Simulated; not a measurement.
How well defined is a computed U? Th$_{2}$TeN$_{2}$ by linear response

```
Th N Te
1.0
    -2.04482    2.04482    6.52058
     2.04482   -2.04482    6.52058
     2.04482    2.04482   -6.52058
Th N Te
2 2 1
Direct
  0.33753 0.33753 0.00000
  0.66247 0.66247 0.00000
  0.75000 0.25000 0.50000
  0.25000 0.75000 0.50000
  0.00000 0.00000 0.00000
```

Plane waves and PAW, scalar-relativistic (no spin–orbit coupling), 8×8×8 k-mesh, space group I4/mmm; spin: none. U acts on the Th 5f shell and is computed by perturbation theory on the q mesh given, once or until it repeats.

What U results, and how much does the protocol matter?


```tsv
functional	mode	start	q mesh	projectors	cutoff (eV)	U (eV)	occupation in the last response cycle	gap with U
PBE	one shot	U = 0	2×2×2	all electron orthogonalised atomic	420	Th 5f: 2.52	0.72	1.56 eV
PBE	self-consistent	U = 0	2×2×2	all electron orthogonalised atomic	420	Th 5f: 2.31	0.59	1.57 eV
PBE	one shot	U = 0	1×1×1	all electron orthogonalised atomic	420	Th 5f: 2.38	0.72	1.57 eV
PBEsol	self-consistent	U = 0	2×2×2	all electron orthogonalised atomic	420	Th 5f: 2.30	0.59	1.51 eV
PBE	one shot	U = 0	2×2×2	all electron atomic	420	Th 5f: 1.57	1.22	1.58 eV
```

U is the difference of the inverse responses of the shell's occupation to a shift of its level, χ0⁻¹ − χ⁻¹. For the run that gives 1.57 eV: 1/(-0.3533) − 1/(-0.227) = -2.83 + 4.41 = 1.58 eV (rounding, and the run's inverting the responses of all sites together, shift the last digit). χ0 is the response at fixed potentials; the self-consistent χ is smaller in size, because the electrons' repulsion opposes the change. With all else alike, changing the q mesh from 2×2×2 to 1×1×1 moves U by -0.14 eV; changing the projectors from all electron orthogonalised atomic to all electron atomic moves U by -0.95 eV; changing the functional from PBE to PBEsol moves U by -0.01 eV; changing the mode from one shot to self-consistent moves U by -0.21 eV. The values for Th 5f spread over 1.0 eV, so a U holds for its own projectors and protocol alone.

Caveats: U still moves with the q mesh, and no finer one shows it settled; the cell was built from a structure type's sites at the measured volume.

The choice of projectors matters most for U, yet the PBE gap stays between 1.56 and 1.58 eV throughout. Formal charges make this a Th(IV) compound with an empty 5f shell, so the computed occupations reflect covalent mixing with N and Te p states and overlap of the projectors with ligand density, not localised f electrons. Without orthogonalisation the occupation rises from 0.72 to 1.22, which suggests that more ligand charge is counted as 5f and that the lower U describes a less purely atomic shell. In the self-consistent PBE run, U probably pushes the empty 5f states up and weakens their mixing with the anion p states, in keeping with the drop in occupation to 0.59.

The nearly constant gap suggests band edges with little 5f weight, probably anion p below and Th 6d above. It therefore can't serve as a test of which U is right, and a correction to the 5f shell alone shouldn't be expected to cure the usual semilocal underestimate of a p–d gap.

Timing: 5 timed runs behind this (inputs of 5 atoms) took 21 s to 3.5 min of wall time each (median 56 s), on 8 threads of Arm Neoverse V1. Launch command: `dft run input.yaml --threads 8 --pin off --max-ram 12288MiB --backend cpu --events-out ev --progress --plain --runs-dir out`. The hosts were shared, so the times are rough. The program was a development build.
